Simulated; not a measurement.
## Cu started on a B site and an As vacancy, 6.19 Å apart on the ideal sites in zincblende BAs, 63 atoms, charge 0

All numbers below come from DFT, PBEsol, PAW, plane waves.

Command:

```sh
dft run in.yaml --threads 8 --pin off --max-ram 118750MiB --runs-dir r --events-out ev --progress --plain --backend cuda --devices 0, --max-vram 170GiB
```

The input less its lattice and atoms (starting moments on atoms near the defect: 1 μB in all):

```yaml
crystal:
  symmetry: { detect: false }
kpoints:
  mp_grid: { grid: [1, 1, 1], shift: [0.25, 0.25, 0.25] }
hamiltonian:
  xc: pbesol
magnetization:
  spin_polarized: true
scf:
  occupations: { method: fermi_dirac, width: 0.01 }
relax:
  f_tol: 0.03
  max_steps: 80
  escape_saddle: false
  adjacent_minimum: "off"
output:
  forces: true
  eigenvalues: true
  populations: true
```

Start:

```
B Cu As
1.0
     9.53576    0.00000    0.00000
     0.00000    9.53576    0.00000
     0.00000    0.00000    9.53576
B Cu As
31 1 31
Direct
  0.99880 0.00471 0.00069
  0.00095 0.00065 0.50034
  0.00125 0.49869 0.00024
  0.99866 0.50281 0.50246
  0.50125 0.99778 0.99744
  0.50156 0.99960 0.50102
  0.50225 0.49961 0.00157
  0.24961 0.25162 0.00013
  0.24929 0.25140 0.49982
  0.24819 0.75158 0.00580
  0.24592 0.75385 0.50018
  0.74960 0.24803 0.99895
  0.75415 0.25012 0.50045
  0.75260 0.75191 0.99779
  0.75106 0.74965 0.49996
  0.25018 0.00151 0.25001
  0.25009 0.99884 0.74993
  0.24831 0.50080 0.24828
  0.25103 0.49973 0.74939
  0.75243 0.00004 0.24840
  0.75610 0.00075 0.75191
  0.74936 0.50087 0.25327
  0.74822 0.50152 0.74970
  0.99874 0.25169 0.25099
  0.00162 0.24688 0.75017
  0.99662 0.74810 0.25101
  0.00054 0.75099 0.75061
  0.49983 0.25149 0.24736
  0.50323 0.24899 0.74697
  0.49822 0.75023 0.25397
  0.50214 0.74848 0.74673
  0.49949 0.49971 0.50181
  0.12572 0.12637 0.62758
  0.12363 0.62556 0.12261
  0.12290 0.62377 0.62164
  0.62469 0.12587 0.12638
  0.62205 0.12399 0.62382
  0.62463 0.62386 0.12049
  0.62662 0.62613 0.63011
  0.37247 0.37457 0.12894
  0.37225 0.37416 0.62275
  0.37197 0.87423 0.12303
  0.37519 0.87578 0.62473
  0.87573 0.37445 0.12578
  0.87820 0.37607 0.62632
  0.87468 0.87552 0.12499
  0.87241 0.87209 0.62492
  0.37639 0.12517 0.37487
  0.37633 0.12489 0.87398
  0.37194 0.62335 0.37237
  0.37116 0.62610 0.87520
  0.87234 0.12207 0.37569
  0.88019 0.12502 0.87323
  0.87323 0.62227 0.37334
  0.87520 0.62318 0.87565
  0.12562 0.37543 0.37390
  0.12358 0.37436 0.87533
  0.12466 0.87416 0.37308
  0.12409 0.87262 0.87428
  0.62529 0.37278 0.37400
  0.62576 0.37761 0.87552
  0.62467 0.87767 0.37124
  0.62880 0.87401 0.87450
```

Steps:

```json
{"step": "start", "energy less the first (eV)": "0.000", "largest force component (eV/Å)": "2.171"}
{"step": "1", "energy less the first (eV)": "-1.423", "largest force component (eV/Å)": "0.541"}
{"step": "2", "energy less the first (eV)": "-1.500", "largest force component (eV/Å)": "0.699"}
{"step": "3", "energy less the first (eV)": "-1.655", "largest force component (eV/Å)": "0.130"}
{"step": "4", "energy less the first (eV)": "-1.661", "largest force component (eV/Å)": "0.058"}
{"step": "5", "energy less the first (eV)": "-1.662", "largest force component (eV/Å)": "0.018"}
```

A structure on the way, about -1.50 eV from the start:

```
B Cu As
1.0
     9.53576    0.00000    0.00000
     0.00000    9.53576    0.00000
     0.00000    0.00000    9.53576
B Cu As
31 1 31
Direct
  0.99085 0.99048 0.99118
  0.00025 0.00006 0.50080
  0.99997 0.50041 0.99985
  0.99878 0.50002 0.49995
  0.50109 0.99999 0.99978
  0.49998 0.99935 0.50023
  0.49939 0.50042 0.99952
  0.25806 0.25861 0.99011
  0.24443 0.24488 0.49690
  0.25080 0.74789 0.00022
  0.24763 0.75114 0.50130
  0.74805 0.25003 0.99889
  0.75180 0.24904 0.49775
  0.74967 0.74953 0.00076
  0.75602 0.75611 0.50332
  0.25878 0.98993 0.25820
  0.25046 0.00086 0.74878
  0.24452 0.49801 0.24655
  0.24882 0.50066 0.74904
  0.74879 0.99926 0.24948
  0.74976 0.00139 0.75002
  0.74998 0.49652 0.25000
  0.75537 0.50420 0.75419
  0.99028 0.25606 0.25581
  0.00037 0.25097 0.74788
  0.99987 0.74787 0.25023
  0.99975 0.75104 0.75138
  0.50067 0.24351 0.24406
  0.49838 0.25657 0.74367
  0.49906 0.74372 0.25667
  0.50347 0.75617 0.75590
  0.51376 0.50506 0.50384
  0.12343 0.12309 0.62359
  0.12288 0.62346 0.12348
  0.12292 0.62636 0.62632
  0.62449 0.12213 0.12220
  0.62539 0.12588 0.62364
  0.62500 0.62384 0.12622
  0.63805 0.63991 0.63711
  0.37425 0.37368 0.12599
  0.35885 0.36946 0.62239
  0.37582 0.87447 0.12513
  0.37613 0.87457 0.62588
  0.87669 0.37291 0.12195
  0.87392 0.37632 0.62476
  0.87650 0.87543 0.12713
  0.87870 0.87937 0.62624
  0.37479 0.12553 0.37328
  0.37489 0.12537 0.87479
  0.35751 0.62494 0.37134
  0.37662 0.62557 0.87373
  0.87813 0.12209 0.37262
  0.87644 0.12800 0.87605
  0.87373 0.62454 0.37636
  0.87790 0.62572 0.87836
  0.12306 0.37294 0.37303
  0.12320 0.37467 0.87642
  0.12221 0.87722 0.37376
  0.12780 0.87707 0.87732
  0.62864 0.36103 0.36355
  0.62507 0.37761 0.87357
  0.62596 0.87427 0.37720
  0.62584 0.87851 0.87793
```

End:

```
B Cu As
1.0
     9.53576    0.00000    0.00000
     0.00000    9.53576    0.00000
     0.00000    0.00000    9.53576
B Cu As
31 1 31
Direct
  0.99013 0.99042 0.99038
  0.00028 0.00019 0.50078
  0.00021 0.50097 0.00003
  0.00020 0.50017 0.50002
  0.50154 0.99985 0.99974
  0.49985 0.00038 0.49977
  0.49982 0.49989 0.00027
  0.25718 0.25745 0.99320
  0.24697 0.24760 0.50018
  0.25022 0.74873 0.00013
  0.24682 0.75316 0.49899
  0.74883 0.24990 0.99938
  0.75380 0.24805 0.49682
  0.74952 0.74970 0.99981
  0.75310 0.75298 0.50278
  0.25695 0.99336 0.25712
  0.25027 0.00031 0.74863
  0.24682 0.50052 0.24746
  0.24716 0.49938 0.75252
  0.74884 0.99947 0.24978
  0.74960 0.99987 0.74967
  0.75337 0.49694 0.24842
  0.75311 0.50286 0.75280
  0.99385 0.25572 0.25562
  0.99986 0.25038 0.74859
  0.99977 0.74873 0.25021
  0.99892 0.75073 0.75060
  0.50204 0.24625 0.24623
  0.49935 0.25116 0.74955
  0.49916 0.74973 0.25116
  0.50237 0.75306 0.75293
  0.50477 0.50061 0.49977
  0.12347 0.12383 0.62431
  0.12338 0.62443 0.12369
  0.12390 0.62616 0.62586
  0.62449 0.12308 0.12300
  0.62553 0.12584 0.62399
  0.62532 0.62408 0.12593
  0.63458 0.63518 0.63505
  0.37459 0.37400 0.12704
  0.36232 0.36833 0.63099
  0.37296 0.87754 0.12291
  0.37584 0.87482 0.62464
  0.87941 0.37186 0.12169
  0.87443 0.37602 0.62427
  0.87561 0.87555 0.12724
  0.87690 0.87751 0.62513
  0.37455 0.12695 0.37376
  0.37313 0.12302 0.87736
  0.36179 0.63147 0.36849
  0.37589 0.62483 0.87470
  0.87961 0.12166 0.37173
  0.87569 0.12734 0.87552
  0.87439 0.62443 0.37597
  0.87680 0.62521 0.87735
  0.12534 0.37397 0.37379
  0.12184 0.37318 0.87851
  0.12168 0.87890 0.37287
  0.12742 0.87636 0.87626
  0.63341 0.36402 0.36473
  0.62495 0.37647 0.87442
  0.62493 0.87452 0.37637
  0.62485 0.87672 0.87665
```

The calculation finished and met its thresholds.

Time: 6.1 s of wall time on one NVIDIA GB200 with 8 processor threads, on a host shared with other runs; peak host memory 2 GiB.

Task: How much energy did the relaxation gain, and which atom moved most?

Result: 1.66 eV in 5 steps, from a start with small random displacements; atom 1 (B) moved 0.19 Å, the median atom 0.04 Å (drift of the whole cell removed).

The moment started at 1 μB and ended at 1.0 μB; no other spin state is shown. The one k point has no symmetry partners, which can distort the end along one axis.
